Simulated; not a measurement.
Input

```yaml
crystal:
  lattice:
    - [-1.4152086505, 1.4152086505, 1.4152086505]
    - [1.4152086505, -1.4152086505, 1.4152086505]
    - [1.4152086505, 1.4152086505, -1.4152086505]
  atoms:
    - { symbol: Mn, position: [0.0, 0.0, 0.0], spin: 0.878 }
hamiltonian:
  xc: blyp
  pseudopotentials:
    kind: paw
    paw:
      Mn: "pseudopotentials/Mn.paw"
basis:
  ecutwfc: 420
  fft_grid_basis: typed
kpoints:
  mp_grid: { grid: [17, 17, 17], shift: [0, 0, 0] }
magnetization:
  spin_polarized: true
scf:
  occupations: { method: fermi_dirac, width: 0.05 }
  lower_state_search: "off"
output:
  stress: true
```

Output

```
Engine: dft, x86_64-unknown-linux-gnu
Pseudopotentials: kind: paw
Pseudopotential: Mn, paw, valence charge 15, recommended cutoff 420 eV (normal) 
Functional definition: BLYP
  parameter beta = 0.0042
  parameter a = 0.04918
  parameter b = 0.132
  parameter c = 0.2533
  parameter d = 0.349
  exchange = b88_x(beta = beta)
  correlation = lyp_c(a = a, b = b, c = c, d = d)
Crystal: 1 atoms, lattice volume = 11.338 Å³
Basis set: ecut = 420 eV, 225 PW (Γ), exchange–correlation on 36×36×36 points (8 copies of the dense FFT grid, shifted against one another)
Bands: 12, of which v1, the nominal top of the filled ones, is band 8 counted from 1 (7 counted from 0)
Symmetry: 48 space group operations
Space group: Im-3m (ITA 229), of the structure as read, at distance tolerance 2.2e-5 Å
Magnetic group: BNS 229.140 (UNI 1642), of the structure as read, at distance tolerance 2.2e-5 Å
k-points: 165 of 4913
Non-local potential: Mn, projectors of the file, l = 0: 3, l = 1: 2, l = 2: 3, l = 3: 1
PAW form: soft (Blöchl's): semilocal exchange-correlation on the pseudo side does not see the compensation charge
PAW frozen core: Mn, regenerated for the run's functional, and the local potential with it (the file was generated under x = pbe(κ = 0.804, μ = 0.2195149727645171), c = pbe(β = 0.06672455060314922))
PAW one-centre angular grid: Mn, 590 points (default); XC on 64 Gauss nodes
Initial density: superposition of atomic densities (chi_scale 0.1, normalization cell)
Starting moments: Σ|m| = 0.878 μB on 1 of 1 site
Initial wavefunctions: pseudopotential atomic-orbital guess
Functional: x = b88, c = lyp
SCF iter   1: F=—  HF=-3906.098914 eV  |F-HF|=—  |Δ(HF+E_count)|=         —  Δρ=5.53e-2 (↑5.53e-2 ↓4.59e-2)  dr2=6.92e-1  dr2_m=1.22e-2  M=0.734 μB ∫|m|=0.735 μB  β_m=0.30  ethr=3.10e-3  ⟨swp⟩=4.0  Hψ=18490  notcnv=0
SCF iter   2: F=—  HF=-3905.932236 eV  |F-HF|=—  |Δ(HF+E_count)|=   1.67e-1  Δρ=1.72e-2 (↑1.41e-2 ↓1.72e-2)  dr2=1.76e-2  dr2_m=4.80e-3  M=0.812 μB ∫|m|=0.814 μB  β_m=1.00  ethr=3.10e-3  ⟨swp⟩=2.6  Hψ=8713  notcnv=0  defer=7
SCF iter   3: F=—  HF=-3905.930672 eV  |F-HF|=—  |Δ(HF+E_count)|=   1.56e-3  Δρ=1.06e-2 (↑8.92e-3 ↓1.06e-2)  dr2=7.42e-3  dr2_m=5.78e-4  M=0.811 μB ∫|m|=0.823 μB  β_m=1.00  ethr=1.18e-4  ⟨swp⟩=2.3  Hψ=7113  notcnv=0  defer=7
SCF iter   4: F=—  HF=-3905.930080 eV  |F-HF|=—  |Δ(HF+E_count)|=   5.91e-4  Δρ=2.73e-3 (↑2.73e-3 ↓1.19e-3)  dr2=4.45e-4  dr2_m=3.13e-4  M=0.822 μB ∫|m|=0.836 μB  β_m=1.00  ethr=4.95e-5  ⟨swp⟩=2.1  Hψ=7282  notcnv=0  defer=7
SCF iter   5: F=—  HF=-3905.932020 eV  |F-HF|=—  |Δ(HF+E_count)|=   1.94e-3  Δρ=2.20e-3 (↑2.20e-3 ↓9.71e-4)  dr2=1.56e-4  dr2_m=2.50e-4  M=0.833 μB ∫|m|=0.849 μB  β_m=0.30  ethr=2.97e-6  ⟨swp⟩=1.2  Hψ=4115  notcnv=0  defer=7
Mixer restart at iter 5: flushing history
spin-set hold released at iteration 5 (site moments contracting): the magnetisation degrees of freedom join the quasi-Newton model from the next iteration; the mixer history was flushed
SCF iter   6: F=—  HF=-3905.933823 eV  |F-HF|=—  |Δ(HF+E_count)|=   1.80e-3  Δρ=2.66e-3 (↑2.66e-3 ↓1.84e-3)  dr2=6.07e-5  dr2_m=5.18e-4  M=0.842 μB ∫|m|=0.858 μB  β_m=0.50  ethr=1.04e-6  ⟨swp⟩=1.2  Hψ=4155  notcnv=0  defer=7
SCF iter   7: F=—  HF=-3905.936335 eV  |F-HF|=—  |Δ(HF+E_count)|=   2.51e-3  Δρ=4.00e-3 (↑4.00e-3 ↓2.91e-3)  dr2=9.70e-5  dr2_m=1.23e-3  M=0.879 μB ∫|m|=0.896 μB  β_m=0.82  ethr=4.05e-7  ⟨swp⟩=2.0  Hψ=6741  notcnv=0  defer=7
SCF iter   8: F=—  HF=-3905.936858 eV  |F-HF|=—  |Δ(HF+E_count)|=   5.23e-4  Δρ=3.47e-3 (↑1.74e-3 ↓3.47e-3)  dr2=2.92e-4  dr2_m=6.75e-4  M=0.897 μB ∫|m|=0.915 μB  β_m=0.30  ethr=4.05e-7  ⟨swp⟩=2.0  Hψ=7255  notcnv=0  defer=7
SCF iter   9: F=—  HF=-3905.937174 eV  |F-HF|=—  |Δ(HF+E_count)|=   3.16e-4  Δρ=1.34e-3 (↑1.11e-3 ↓1.34e-3)  dr2=4.08e-6  dr2_m=1.54e-4  M=0.928 μB ∫|m|=0.947 μB  β_m=0.75  ethr=4.05e-7  ⟨swp⟩=2.5  Hψ=6550  notcnv=0  defer=7
SCF iter  10: F=—  HF=-3905.937327 eV  |F-HF|=—  |Δ(HF+E_count)|=   1.53e-4  Δρ=8.96e-4 (↑8.96e-4 ↓8.46e-4)  dr2=9.07e-7  dr2_m=7.74e-5  M=0.966 μB ∫|m|=0.987 μB  β_m=0.81  ethr=2.72e-8  ⟨swp⟩=2.6  Hψ=7054  notcnv=0  defer=7
SCF iter  11: F=—  HF=-3905.937373 eV  |F-HF|=—  |Δ(HF+E_count)|=   4.66e-5  Δρ=6.48e-5 (↑6.48e-5 ↓3.63e-5)  dr2=1.89e-8  dr2_m=2.64e-7  M=0.954 μB ∫|m|=0.974 μB  β_m=0.90  ethr=6.05e-9  ⟨swp⟩=2.3  Hψ=6754  notcnv=0  defer=7
SCF iter  12: F=—  HF=-3905.937374 eV  |F-HF|=—  |Δ(HF+E_count)|=   3.29e-7  Δρ=8.66e-5 (↑8.24e-5 ↓8.66e-5)  dr2=1.46e-9  dr2_m=7.41e-7  M=0.953 μB ∫|m|=0.973 μB  β_m=0.90  ethr=1.26e-10  ⟨swp⟩=4.0  Hψ=12543  notcnv=0
iter 13 did not close the SCF: its close was put off for a magnetic moment that had not settled (scf_convergence_deferred on its scf_iter line)
SCF iter  13: F=-3905.937374 eV  HF=-3905.937374 eV  |F-HF|=1.35e-8  |Δ(HF+E_count)|=   3.32e-7  Δρ=2.51e-5 (↑2.51e-5 ↓2.42e-5)  dr2=2.15e-10  dr2_m=6.31e-8  M=0.954 μB ∫|m|=0.974 μB  β_m=0.95  ethr=9.72e-12  ⟨swp⟩=3.7  Hψ=11158  notcnv=0
SCF iter  14: F=-3905.937374 eV  HF=-3905.937374 eV  |F-HF|=1.59e-10  |Δ(HF+E_count)|=   2.99e-8  Δρ=2.56e-6 (↑2.50e-6 ↓2.56e-6)  dr2=8.78e-13  dr2_m=6.65e-10  M=0.954 μB ∫|m|=0.974 μB  ethr=1.43e-12  ⟨swp⟩=1.2  Hψ=12364  notcnv=0
SCF 1 converged in 14 iterations: F = -3905.937374 eV  dr2 = 8.78e-13
SCF converged after 14 iterations
Magnetization: 0.9541 μB (7.9770 up, 7.0230 down)
Absolute magnetization: 0.9740 μB (∫|ρ↑−ρ↓|, with the PAW one-centre terms)
Spin contamination: 0.0074 ħ² per cell (⟨S²⟩ above its minimum at these occupations)
Per-site moments (μB) at R_I (Å): [(0.9474770281091373, 1.0111254804655068)]
Free energy (F): -3905.937374 eV
Harris-Foulkes:  -3905.937374 eV  (|F-HF|=1.59e-10)
Internal energy: -3905.919257 eV  (E = F + TS)
E sigma→0 (E₀):  -3905.928316 eV
Entropy (-TS):   -0.018117 eV (-18.117 meV/atom)
Fermi energy:    19.774239 eV
--- Per-component energies (eV) ---
  E_band       = -166.197096
  E_kinetic    = 307.571263
  E_local      = -1622.965367  (includes V_loc(G=0)·N_el)
  E_nonlocal   = 237.354835
  E_hartree    = 675.214002
  E_xc         = -113.299141
  E_vxc        = -144.828595  (∫ρ·V_xc dr)
  E_paw        = -1306.929535  (= ΣΔE_a)
  E_vpaw       = -293.757231  (= ΣTr[D̂ρ^β])
  E_aug_tail   = -0.000009  (compensation charges beyond the density's cutoff)
  E_ewald      = -2082.877687
  E_core_change = 0.012382  (= ΣΔE_core)
  E_smearing   = -0.018117  (= −TS)
  E_closure    = 0.000000  (closes the sum)
  Σ components = -3905.937374   (vs F -3905.937374, Δ=0.00e0)
--- Stress (GPa, compression-positive) ---
        1.032876       0.000000      -0.000000
       -0.000000       1.032876       0.000000
       -0.000000      -0.000000       1.032876
  P = ⅓ Tr σ = 1.0329 GPa (10.329 kbar)
```

Command:

```sh
dft run input.yaml --threads 2 --pin off --max-ram 5120MiB --backend cpu --events-out ev --progress --plain --runs-dir out
```

On 2 threads of Intel(R) Xeon(R) Platinum 8488C (Sapphire Rapids) (shared host) this took about 1.8 s of wall time and 3.2 s of CPU time.
